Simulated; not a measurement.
## Two states of CoPdO2

```
CELL_PARAMETERS angstrom
1.36227 2.47851 -0.00775
-1.45767 2.53359 -0.03140
0.08134 -1.71805 5.90487
ATOMIC_POSITIONS crystal
Pd 0.95460 0.09293 0.01065
Co 0.43666 0.50564 0.47847
O 0.11699 0.08801 0.31537
O 0.86736 0.83708 0.69176
```

Single point with PBE, with U_eff = 5.65 eV on Co d (all-electron-ortho-atomic projectors). Cutoff 420 eV, PAW datasets, 7×7×3 (shifted by 0, 0.5, 0.5 steps) k mesh, fermi-dirac filling (width 0.0291 eV).

State A: Co2 up (collinear spin). State B: no moments (no spin polarisation).

Compare the two self-consistent states.

State A is lower by 95.6 meV an atom at zero smearing.

```csv
state,free energy (meV/atom),largest moment in a small sphere (μB),net moment (μB/cell),gap on mesh (eV),pressure (GPa),largest force (eV/Å)
A,0.0,2.23,2.02,metal,29.4,3.28
B,95.8,0.00,0.00,metal,11.3,4.52
```

Origin: a strained cell with displaced atoms, so it need not be a known compound. Caveats: another magnetic order, which this cell may not hold, can open a gap; the k mesh is coarse if the cell is a metal; atoms or cell far from equilibrium; odd electron count without spin polarisation, so a magnetic state may lie lower.

Cost: of two timed runs behind this (inputs of 4 atoms), the shorter took 36 s of wall time and the longer 51 s, on one thread (processor not recorded). The program was a development build.
